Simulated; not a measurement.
## Si2SnGe under pressure

These are results of DFT PBEsol, scalar-relativistic, plane waves, PAW, not measurements. Settings: 420 eV plane-wave cutoff, Γ-centred 12×12×12 mesh, Fermi-Dirac smearing of 0.15 eV. No spin polarisation. Phonons by linear response, acoustic sum rule imposed.

Relaxed structure:
```yaml
crystal:
  lattice:
    - [2.03983, 1.17770, 6.68778]
    - [-2.03983, 1.17770, 6.68778]
    - [0.00000, -2.35539, 6.68778]
  atoms:
    - { symbol: Si, position: [0.00534, 0.00534, 0.00534] }
    - { symbol: Si, position: [0.49522, 0.49522, 0.49522] }
    - { symbol: Sn, position: [0.62448, 0.62448, 0.62448] }
    - { symbol: Ge, position: [0.12496, 0.12496, 0.12496] }
```

The cell was built by swapping an element in a database structure (itself possibly hypothetical) and relaxing; it need not be the stable form of this composition. Without a gap, frequencies and elastic constants depend on the k mesh and the smearing, soft modes and shear constants most.

Optical modes at Γ (cm⁻¹) at zero pressure: 61, 190, 347, 352, 359, 378.

Question: Under hydrostatic pressure the same modes lie at 55, 198, 362, 368, 375, 396 cm⁻¹. What is the pressure, and how much has the cell shrunk?

Answer: 3 GPa; the volume is 4.0 % smaller.

The bands only touch here, so at this level the crystal is a zero-gap semiconductor or semimetal, not an ordinary metal; spin–orbit coupling, left out, can open or move such a gap.

Cost: of two timed runs behind this (PBEsol phonon), the shorter took 5.8 min of wall time and the longer 6 min, on 2 threads of Intel Xeon 6975P-C (Granite Rapids). Launch command: `dft run input.yaml --threads 2 --pin off --max-ram 6144MiB --backend cpu --events-out ev --progress --plain --runs-dir out`. The hosts were shared, and the program was a development build.
